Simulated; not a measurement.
The elements of this relaxed trial crystal are hidden behind letters.

```
lattice vectors (Å)
  -2.1268    2.1268    4.1291
   2.1268   -2.1268    4.1291
   2.1268    2.1268   -4.1291
fractional positions
X 0.0000 0.0000 0.0000
Z 0.5000 0.5000 0.0000
Z 0.7500 0.2500 0.5000
Z 0.2500 0.7500 0.5000
Q 0.7376 0.7376 0.0000
Q 0.2624 0.2624 0.0000
Q 0.5000 0.0000 0.5000
Q 0.0000 0.5000 0.5000
```

Theory: DFT PBE, scalar-relativistic, plane waves, PAW. Cutoff 420 eV, Γ-centred 10×10×10 mesh (8-atom cell), Gaussian smearing of 0.02 eV, no spin polarisation.

* Space group: I4/mmm (No. 139)
* Conventional cell: a = 4.254 Å, c = 8.258 Å
* Volume per atom: 9.34 Å³
* Density: 4.04 g/cm³
* Formation energy: −1.253 eV/atom
* Gap on the 10×10×10 mesh of the 8-atom cell: 1.96 eV

Energies are uncorrected and count from the elements' standard states at the same level.

Problem. X is a d-block element of period 4, Z is a p-block element of period 3 and Q is a p-block element of period 2. Which elements are they?

Solution. X = Sc, Z = Al, Q = N, so the formula is ScAl3N4. Density times volume gives a mean mass of 4.04 × 9.34/1.6605 = 22.7 u per atom, and this set has 22.7 u. Around Sc lie 6 N at 2.13–2.17 Å and 12 Al at 2.96–3.01 Å; Al on a site of symmetry 4/mmm is surrounded by 2 N at 1.96 Å, 4 N at 2.13 Å, 8 Al at 2.96 Å and 4 Sc at 3.01 Å; N on a site of symmetry 4mm is surrounded by 1 Al at 1.96 Å, 4 Al at 2.13 Å and 1 Sc at 2.17 Å; 2 more sites not described. Other sets within the hints have nearly the same mass, so mass alone doesn't settle it; this one was computed.

Kohn–Sham gaps at this level usually fall short of measured ones. A structure relaxed within its symmetry needn't be a true minimum. Another cell of ScAl3N4 relaxed alike, in P-4m2, lies 94 meV/atom lower, so this cell isn't the stable form at this level.

Wall times with 8 atoms in the input, where recorded: PBE single point, 2.9 s; PBE cell relaxation (3 runs), 16 to 23 s each. They ran on one thread of Intel Xeon 6975P-C (Granite Rapids). Launch command: `dft run input.yaml --threads 1 --pin off --max-ram 2560MiB --backend cpu --events-out ev --progress --plain --runs-dir out`. This isn't a like-for-like benchmark. The hosts were shared with other jobs. The program was a development build.
